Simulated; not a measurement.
# Is this TeMo2 structure a true minimum?

It was reached by relaxing an invented guess, and it needn't be the stable form of this composition.

Method: DFT PBE, scalar-relativistic, plane waves, PAW. Plane waves to 420 eV, a k mesh through Γ of 8×8×6 on the computed 6-atom cell and Gaussian smearing (0.10 eV); no spin polarisation.

The cell below (6 atoms, space group P4/nmm (No. 129)) is relaxed within its symmetry.

```
CELL_PARAMETERS angstrom
4.18742 0.00000 0.00000
0.00000 4.18742 0.00000
0.00000 0.00000 6.74579
ATOMIC_POSITIONS crystal
Te 0.00000 0.50000 0.67231
Te 0.50000 0.00000 0.32769
Mo 0.00000 0.00000 0.00000
Mo 0.50000 0.50000 0.00000
Mo 0.00000 0.50000 0.23391
Mo 0.50000 0.00000 0.76609
```

For the test it was strained at random (σ = 1.5 % a component), the atoms were moved at random (σ = 0.15 Å), and all was relaxed again on a coarse 6×6×4 mesh (in the run’s order of axes) with 0.20 eV smearing, with no symmetry imposed.

Spin–orbit coupling, which can matter for Te, is left out.

Q: What happens?

A: It doesn't return. The energy falls by 13 meV/atom on that mesh, the volume changes by 0.6 %, and the end has space group Pmn2_1 (No. 31) at a loose tolerance. Relaxed again on an 8×6×8 mesh with 0.10 eV smearing, the new structure lies 12 meV/atom below the first (mesh in the axes of the run's cell; the cell below is made exact in the group named). Space group Pmn2_1 (No. 31), orthorhombic, a = 4.303 Å, b = 6.798 Å, c = 4.067 Å. Around Te lie 9 Mo at 2.86–3.18 Å; Mo on its first site has 1 Mo at 2.47 Å, 2 Mo at 2.63 Å, 5 Mo at 2.84–2.97 Å, 1 Te at 2.86 Å and 3 Te at 3.04–3.18 Å; Mo on its second site has 1 Mo at 2.47 Å, 2 Mo at 2.63 Å, 1 Mo at 2.84 Å and 5 Te at 2.96–3.10 Å.

```
CELL_PARAMETERS angstrom
4.30310 0.00000 0.00000
0.00000 6.79838 0.00000
0.00000 0.00000 4.06679
ATOMIC_POSITIONS crystal
Te 0.00000 0.17104 0.00276
Te 0.50000 0.82896 0.50276
Mo 0.50000 0.51477 0.96927
Mo 0.00000 0.48523 0.46927
Mo 0.00000 0.73563 0.02793
Mo 0.50000 0.26437 0.52793
```

Wall time of the runs with 6 atoms in the input, where recorded: PBE single point, 2.8 s on 4 threads; PBE cell relaxation (3 runs), 64 s to 2.4 min each on 1 to 4 threads. They ran on Arm Neoverse V1. Launch command of the longest: `dft run input.yaml --threads 1 --pin off --max-ram 2560MiB --backend cpu --events-out ev --progress --plain --runs-dir out`. The times give a sense of scale, and aren't a controlled comparison. The hosts were shared, and the program was a development build.
